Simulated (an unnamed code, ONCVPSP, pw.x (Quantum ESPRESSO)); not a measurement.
From atom to crystal: ONCV potential for platinum (Pt)

ONCVPSP 4.0.1.1 (patched build) input, shortened (lines: element, Z, core and valence counts, functional; n l f; lmax; l rc ep ncon nbas qcut; lloc lpopt rc5 dvloc0; l nproj debl; icmod fcfact rcfact), LDA (Perdew-Wang 92), scalar-relativistic:

```
  Pt 78.00   10    4  -001012      upf
    1    0    2.00
    2    0    2.00
    2    1    6.00
    3    0    2.00
    3    1    6.00
    3    2   10.00
    4    0    2.00
    4    1    6.00
    4    2   10.00
    4    3   14.00
    5    0    2.00
    5    1    6.00
    5    2    9.00
    6    0    1.00
    3
    0    1.50    0.00    4    7    8.90
    1    1.70    0.00    4    8    7.20
    2    1.95    0.00    3    7    9.70
    3    1.50    0.11    4    8    7.20
    3    5    1.50    0.00
    0    2    2.70
    1    1    2.90
    2    2    1.10
    3    0    2.10
    2    0.45    1.15
```

Atomic tests: cutoffs needed: 28 Ha and 33 Ha (the cutoffs (Ha) at which the residual kinetic energy of the hardest occupied pseudo-wave falls to 1 and 0.1 mHa per electron); ghost test: ghosts flagged at negative energy: p at -54.1 eV; no localised positive-energy state flagged; a true bound ghost makes a file unfit for plane-wave use; largest excitation error: -17 meV (all-electron minus pseudo) for 5s2 5p6 5d7 6s0, out of 4 test configurations.

Crystal test: bcc Pt in pw.x 7.5, no spin, 15³ k-points, Fermi–Dirac smearing 0.01 Ry, cutoffs 75/300 Ry. The reference is all-electron LAPW (unnamed code) with the same functional, mesh and smearing; V0 and B0 come from Birch–Murnaghan fits to the pressures at five volumes. Errors are pseudo minus all-electron; Δ is the rms difference of the E(V) curves that follow from these fits, minima aligned, over ±6 % about the mean V0. Mesh and smearing are coarse, so the numbers serve the comparison and aren't converged zero-temperature values; the lattice is a test structure that the element need not adopt.

All-electron: a0 = 3.102 Å (V0 = 14.93 Å³/atom), B0 = 293.0 GPa.

Task: How far does the potential miss the all-electron equation of state?

Result: mean pressure error (GPa): +7.45; a0 (Å): 3.129; a0 error (%): +0.86; B0 error (%): -6.6; Δ (meV/atom): 24.0. This is a poor potential for the solid. Note: ghosts flagged at negative energy: p at -54.1 eV; no localised positive-energy state flagged. A true bound ghost makes a file unfit for plane-wave use.

| V (Å³/atom) | P all-electron (GPa) | P pseudo (GPa) |
| --- | --- | --- |
| 14.265 | 15.08 | 23.56 |
| 14.641 | 6.06 | 13.97 |
| 15.016 | -1.65 | 5.76 |
| 15.391 | -8.22 | -1.27 |
| 15.767 | -13.80 | -7.30 |

Task: At the middle volume, how do free energy and pressure move when the wave cutoff is lowered (ecutrho kept at four times it)?

Result:

```csv
cutoff (Ry),shift of F (meV/atom),shift of P (GPa)
34,+5397.8,-204.77
45,+802.0,-47.76
60,+30.9,-3.23
```

The run at the middle volume (120 k-points, 8 iterations) took about 50 s on one core of a shared host (Neoverse-N1, 64 threads, 124 GiB, load 56).
